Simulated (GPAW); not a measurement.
# AlCl (Fm-3m) in GPAW: relaxation of cell and atoms with r2SCAN

Aim: the relaxation of cell and atoms of AlCl with r2SCAN.

Program: GPAW 26.7.0. These are calculated values, not measurements. Logs are shortened: lines on timing, memory, paths and dates and some standing lists are left out, and cuts for length are marked. The log counts tension as positive stress, the text compression.

## Step 1: Starting point

The structure is cubic, space group Fm-3m (No. 225). The conventional cell has a = 5.697 Å, b = 5.697 Å, c = 5.697 Å, α = 90.00°, β = 90.00°, γ = 90.00°. Around Al (site symmetry m-3m) lie 6 Cl at 2.85 Å. Cl (site symmetry m-3m) is surrounded by 6 Al at 2.85 Å.

The cell was built by a generator and needn't be a form met in nature.

## Step 2: Relaxation of cell and atoms, r2SCAN

run.py reads:

```python
from ase import Atoms
from ase.filters import FrechetCellFilter
from ase.io import write
from ase.optimize import BFGS
from gpaw import GPAW, PW

atoms = Atoms(['Al', 'Cl'],
              cell=[[0.0, 2.84863476, 2.84863476],
                    [2.84863476, 0.0, 2.84863476],
                    [2.84863476, 2.84863476, 0.0]],
              scaled_positions=[[0.5, 0.5, 0.5],
                                [0.0, 0.0, 0.0]],
              pbc=True)

calc = GPAW(mode=PW(600),
            xc='MGGA_X_R2SCAN+MGGA_C_R2SCAN',
            kpts={'size': (8, 8, 8), 'gamma': True},
            occupations={'name': 'fermi-dirac', 'width': 0.05},
            nbands=13,
            convergence={'density': 1e-05, 'forces': 0.0001},
            maxiter=150,
            txt='gpaw.txt')
atoms.calc = calc
opt = BFGS(FrechetCellFilter(atoms), trajectory='relax.traj', logfile='-')
done = opt.run(fmax=0.02, steps=60)
calc.write('gs.gpw')
write('result.traj', atoms)
print('Converged:', done)
print('Cell:', atoms.cell.cellpar().round(4))
print('Volume:', round(atoms.get_volume(), 4))
print(atoms.get_scaled_positions().round(5))
```

Potentials or basis: GPAW PAW data sets (gpaw-data 1.2.1), pw.

Command:

```bash
OMP_NUM_THREADS=1 python run.py
```

gpaw.txt:

```text
__  _  _
 | _ |_)|_||  |
 |__||  | ||/\| - 26.7.0

Input parameters:
  mode=PW(ecut=600.0),
  convergence={'density': 1e-05, 'forces': 0.0001},
  kpts=MonkhorstPack(size=(8, 8, 8), gamma=True),
  maxiter=150,
  nbands=13,
  occupations=Occupations(name='fermi-dirac', width=0.05),
  xc=XC(name='MGGA_X_R2SCAN+MGGA_C_R2SCAN')

Diagonalizing LCAO Hamiltonian
Converting LCAO to pw mode

                Al

       Cl

Atoms  # Å, Bohr magnetons
|   | symbol |        x |        y |        z |    initial magnetic moments |
|---|--------|----------|----------|----------|-----------------------------|
| 0 |     Al | 2.848635 | 2.848635 | 2.848635 | ( 0.0000,  0.0000,  0.0000) |
| 1 |     Cl | 0.000000 | 0.000000 | 0.000000 | ( 0.0000,  0.0000,  0.0000) |

Unit cell  # Å
| periodic |        x |        y |        z |  lengths |    angles |
|----------|----------|----------|----------|----------|-----------|
|      yes | 0.000000 | 2.848635 | 2.848635 | 4.028578 | 60.000000 |
|      yes | 2.848635 | 0.000000 | 2.848635 | 4.028578 | 60.000000 |
|      yes | 2.848635 | 2.848635 | 0.000000 | 4.028578 | 60.000000 |

Number of symmetries: 48
Symmetry operations  # r_c * U_cc + t_c -> r_c
|    | kind |            matrix            |
|----|------|------------------------------|
|  0 |  σ   |  1, 0, 0,  1, 0,-1,  1,-1, 0 |
|  1 |  C2  |  1, 0, 0,  1,-1, 0,  1, 0,-1 |
|  2 |  E   |  1, 0, 0,  0, 1, 0,  0, 0, 1 |
|  3 |  σ   |  1, 0, 0,  0, 0, 1,  0, 1, 0 |
|  4 |  C4  |  1, 0,-1,  1, 0, 0,  1,-1, 0 |
|  5 |  S6  |  1, 0,-1,  1,-1, 0,  1, 0, 0 |
|  6 |  σ   |  1, 0,-1,  0, 1,-1,  0, 0,-1 |
|  7 |  C3  |  1, 0,-1,  0, 0,-1,  0, 1,-1 |
|  8 |  S6  |  1,-1, 0,  1, 0, 0,  1, 0,-1 |
[... 231 lines left out ...]
Stress tensor  # eV/Ang^3
|         x |         y |         z |
|-----------|-----------|-----------|
| -0.036170 |  0.000000 |  0.000000 |
|  0.000000 | -0.036170 | -0.000000 |
|  0.000000 | -0.000000 | -0.036170 |

Forces  # eV/Ang
|       x |        y |        z |
|---------|----------|----------|
| 0.00000 | -0.00000 | -0.00000 |  # Al   0
| 0.00000 |  0.00000 | -0.00000 |  # Cl   1

Interpolating wave functions to new cell

                Al

       Cl

Atoms  # Å, Bohr magnetons
|   | symbol |        x |        y |         z |    initial magnetic moments |
|---|--------|----------|----------|-----------|-----------------------------|
| 0 |     Al | 2.865698 | 2.865698 |  2.865698 | ( 0.0000,  0.0000,  0.0000) |
| 1 |     Cl | 0.000000 | 0.000000 | -0.000000 | ( 0.0000,  0.0000,  0.0000) |

Unit cell  # Å
| periodic |         x |         y |         z |  lengths |    angles |
|----------|-----------|-----------|-----------|----------|-----------|
|      yes | -0.000000 |  2.865698 |  2.865698 | 4.052709 | 60.000000 |
|      yes |  2.865698 | -0.000000 |  2.865698 | 4.052709 | 60.000000 |
|      yes |  2.865698 |  2.865698 | -0.000000 | 4.052709 | 60.000000 |

Number of symmetries: 48
Symmetry operations  # r_c * U_cc + t_c -> r_c
|    | kind |            matrix            |
|----|------|------------------------------|
|  0 |  σ   |  1, 0, 0,  1, 0,-1,  1,-1, 0 |
|  1 |  C2  |  1, 0, 0,  1,-1, 0,  1, 0,-1 |
|  2 |  E   |  1, 0, 0,  0, 1, 0,  0, 0, 1 |
|  3 |  σ   |  1, 0, 0,  0, 0, 1,  0, 1, 0 |
|  4 |  C4  |  1, 0,-1,  1, 0, 0,  1,-1, 0 |
|  5 |  S6  |  1, 0,-1,  1,-1, 0,  1, 0, 0 |
|  6 |  σ   |  1, 0,-1,  0, 1,-1,  0, 0,-1 |
|  7 |  C3  |  1, 0,-1,  0, 0,-1,  0, 1,-1 |
|  8 |  S6  |  1,-1, 0,  1, 0, 0,  1, 0,-1 |
[... 233 lines left out ...]
Stress tensor  # eV/Ang^3
|         x |         y |         z |
|-----------|-----------|-----------|
| -0.031773 | -0.000000 | -0.000000 |
| -0.000000 | -0.031773 | -0.000000 |
| -0.000000 | -0.000000 | -0.031773 |

Forces  # eV/Ang
|       x |        y |        z |
|---------|----------|----------|
| 0.00000 |  0.00000 | -0.00000 |  # Al   0
| 0.00000 | -0.00000 | -0.00000 |  # Cl   1

Interpolating wave functions to new cell

                Al

       Cl

Atoms  # Å, Bohr magnetons
|   | symbol |        x |        y |        z |    initial magnetic moments |
|---|--------|----------|----------|----------|-----------------------------|
| 0 |     Al | 3.014254 | 3.014254 | 3.014254 | ( 0.0000,  0.0000,  0.0000) |
| 1 |     Cl | 0.000000 | 0.000000 | 0.000000 | ( 0.0000,  0.0000,  0.0000) |

Unit cell  # Å
| periodic |        x |         y |         z |  lengths |    angles |
|----------|----------|-----------|-----------|----------|-----------|
|      yes | 0.000000 |  3.014254 |  3.014254 | 4.262799 | 60.000000 |
|      yes | 3.014254 | -0.000000 |  3.014254 | 4.262799 | 60.000000 |
|      yes | 3.014254 |  3.014254 | -0.000000 | 4.262799 | 60.000000 |

Number of symmetries: 48
Symmetry operations  # r_c * U_cc + t_c -> r_c
|    | kind |            matrix            |
|----|------|------------------------------|
|  0 |  σ   |  1, 0, 0,  1, 0,-1,  1,-1, 0 |
|  1 |  C2  |  1, 0, 0,  1,-1, 0,  1, 0,-1 |
|  2 |  E   |  1, 0, 0,  0, 1, 0,  0, 0, 1 |
|  3 |  σ   |  1, 0, 0,  0, 0, 1,  0, 1, 0 |
|  4 |  C4  |  1, 0,-1,  1, 0, 0,  1,-1, 0 |
|  5 |  S6  |  1, 0,-1,  1,-1, 0,  1, 0, 0 |
|  6 |  σ   |  1, 0,-1,  0, 1,-1,  0, 0,-1 |
|  7 |  C3  |  1, 0,-1,  0, 0,-1,  0, 1,-1 |
|  8 |  S6  |  1,-1, 0,  1, 0, 0,  1, 0,-1 |
[... 227 lines left out ...]
Stress tensor  # eV/Ang^3
|         x |         y |         z |
|-----------|-----------|-----------|
| -0.004334 |  0.000000 | -0.000000 |
|  0.000000 | -0.004334 | -0.000000 |
| -0.000000 | -0.000000 | -0.004334 |

Forces  # eV/Ang
|        x |       y |        z |
|----------|---------|----------|
| -0.00000 | 0.00000 | -0.00000 |  # Al   0
|  0.00000 | 0.00000 |  0.00000 |  # Cl   1

Interpolating wave functions to new cell

                Al

       Cl

Atoms  # Å, Bohr magnetons
|   | symbol |        x |        y |        z |    initial magnetic moments |
|---|--------|----------|----------|----------|-----------------------------|
| 0 |     Al | 3.043139 | 3.043139 | 3.043139 | ( 0.0000,  0.0000,  0.0000) |
| 1 |     Cl | 0.000000 | 0.000000 | 0.000000 | ( 0.0000,  0.0000,  0.0000) |

Unit cell  # Å
| periodic |        x |         y |         z |  lengths |    angles |
|----------|----------|-----------|-----------|----------|-----------|
|      yes | 0.000000 |  3.043139 |  3.043139 | 4.303649 | 60.000000 |
|      yes | 3.043139 | -0.000000 |  3.043139 | 4.303649 | 60.000000 |
|      yes | 3.043139 |  3.043139 | -0.000000 | 4.303649 | 60.000000 |

Number of symmetries: 48
Symmetry operations  # r_c * U_cc + t_c -> r_c
|    | kind |            matrix            |
|----|------|------------------------------|
|  0 |  σ   |  1, 0, 0,  1, 0,-1,  1,-1, 0 |
|  1 |  C2  |  1, 0, 0,  1,-1, 0,  1, 0,-1 |
|  2 |  E   |  1, 0, 0,  0, 1, 0,  0, 0, 1 |
|  3 |  σ   |  1, 0, 0,  0, 0, 1,  0, 1, 0 |
|  4 |  C4  |  1, 0,-1,  1, 0, 0,  1,-1, 0 |
|  5 |  S6  |  1, 0,-1,  1,-1, 0,  1, 0, 0 |
|  6 |  σ   |  1, 0,-1,  0, 1,-1,  0, 0,-1 |
|  7 |  C3  |  1, 0,-1,  0, 0,-1,  0, 1,-1 |
|  8 |  S6  |  1,-1, 0,  1, 0, 0,  1, 0,-1 |
[... 232 lines left out ...]
Stress tensor  # eV/Ang^3
|         x |         y |         z |
|-----------|-----------|-----------|
| -0.000317 |  0.000000 | -0.000000 |
|  0.000000 | -0.000317 | -0.000000 |
| -0.000000 | -0.000000 | -0.000317 |

Forces  # eV/Ang
|       x |        y |       z |
|---------|----------|---------|
| 0.00000 | -0.00000 | 0.00000 |  # Al   0
| 0.00000 | -0.00000 | 0.00000 |  # Cl   1

# Writing to gs.gpw (mode='')
```

stdout:

```text
Step          Energy          fmax
BFGS:    0      -12.789749        0.836096
BFGS:    1      -12.818641        0.747740
BFGS:    2      -12.952395        0.118703
BFGS:    3      -12.956814        0.008920
Converged: True
Cell: [ 4.3036  4.3036  4.3036 60.     60.     60.    ]
Volume: 56.3632
[[0.5 0.5 0.5]
 [0.  0.  0. ]]
```

Run time: 3.1 min. Hardware: 1 thread of Arm Neoverse V2, shared host; peak memory 0.43 GiB.

What came out:

- Free energy: -12.9568 eV
- Relaxed volume: 28.18 Å³/atom
- Relaxed cell: a = 4.304 Å, b = 4.304 Å, c = 4.304 Å, α = 60.00°, β = 60.00°, γ = 60.00°
- Space group after relaxing (to 0.05 Å): Fm-3m (No. 225)
- Energy gained by relaxing: 83.6 meV/atom
- Ionic steps: 4
- Pressure after relaxing: 0.1 GPa
- Band gap on the k mesh: 0.72 eV, direct

The path:
| step | energy change (eV) | largest force (eV/Å) | pressure (GPa) | volume (Å³) |
| --- | --- | --- | --- | --- |
| 1 | 0.0000 | 0.0000 | 5.79 | 46.23 |
| 2 | -0.0288 | 0.0000 | 5.09 | 47.07 |
| 3 | -0.1627 | 0.0000 | 0.69 | 54.77 |
| 4 | -0.1671 | 0.0000 | 0.05 | 56.36 |

Final structure:
```xyz
2
Lattice="0.0000 3.0431 3.0431 3.0431 0.0000 3.0431 3.0431 3.0431 0.0000" Properties=species:S:1:pos:R:3 pbc="T T T"
Al    3.0431    3.0431    3.0431
Cl    0.0000    0.0000    0.0000
```

Levels at points of the mesh, in eV from the valence-band top:
```csv
k point,band 3,band 4,band 5,band 6,band 7,band 8
"(0.00, 0.00, 0.00)",-4.03,-4.03,-3.87,5.17,5.17,5.17
"(0.50, 0.50, 0.00)",-4.63,-4.63,-3.14,3.85,3.87,4.82
"(0.50, 0.50, 0.50)",-4.12,-4.12,0.00,0.72,2.87,2.87
```

Caveat: the real-space grid changes only in steps as the cell moves; the volume moved by over 15 % at a fixed basis, so the end points are rough; the PAW data sets were made with another functional, which shifts forces and pressure a little. r2SCAN opens gaps a little over a GGA but as a rule still falls short of measured ones.
